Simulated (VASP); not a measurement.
# C: elastic tensor

C, Fd-3m (no. 227), 2 atoms in the cell. PBE, elastic tensor by finite differences; PAW potentials C (PBE set).

Geometry: relaxed with this functional.

## Input

INCAR:
```
SYSTEM = C
PREC = Accurate
ENCUT = 880
EDIFF = 1E-8
ISMEAR = 0
SIGMA = 0.02
LREAL = .False.
LASPH = .True.
ALGO = Normal
NELM = 120
LWAVE = .False.
LCHARG = .False.
GGA = PE
IBRION = 6
NFREE = 2
POTIM = 0.015
NSW = 1
ISIF = 3
KPAR = 2
```

KPOINTS:
```
Automatic mesh
0
Gamma
  18 18 18
  0 0 0
```

POSCAR:
```
C
1.0
    0.0000000000      1.7854889786      1.7854889786
    1.7854889786      0.0000000000      1.7854889786
    1.7854889786      1.7854889786      0.0000000000
C
2
Direct
    0.7500000000      0.7500000000      0.7500000000
    0.5000000000      0.5000000000      0.5000000000
```

Commands:
```
cat potpaw_PBE.64/C/POTCAR > POTCAR
mpirun -np 2 vasp_std > vasp.out
```

## Result

- Bulk modulus (GPa): 436.3
- Shear modulus (GPa): 520.1
- Young's modulus (GPa): 1116.6
- Poisson's ratio: 0.073

Elastic tensor (GPa):

|  | xx | yy | zz | yz | xz | xy |
|---|---|---|---|---|---|---|
| xx | 1055.3 | 126.8 | 126.8 | -0.0 | -0.0 | -0.0 |
| yy | 126.8 | 1055.3 | 126.8 | 0.0 | -0.0 | -0.0 |
| zz | 126.8 | 126.8 | 1055.3 | -0.0 | 0.0 | 0.0 |
| yz | -0.0 | 0.0 | -0.0 | 561.0 | -0.0 | -0.0 |
| xz | -0.0 | -0.0 | 0.0 | -0.0 | 561.0 | -0.0 |
| xy | -0.0 | -0.0 | 0.0 | -0.0 | -0.0 | 561.0 |

Limits: the cell was relaxed beforehand at a higher cutoff and on a dense mesh; whether these settings would do for relaxing it wasn't tried.

VASP 6.6.1 took 362 s on 2 cores (Intel Xeon Platinum 8259CL @ 2.50GHz (Skylake/Cascade Lake)), a shared host.
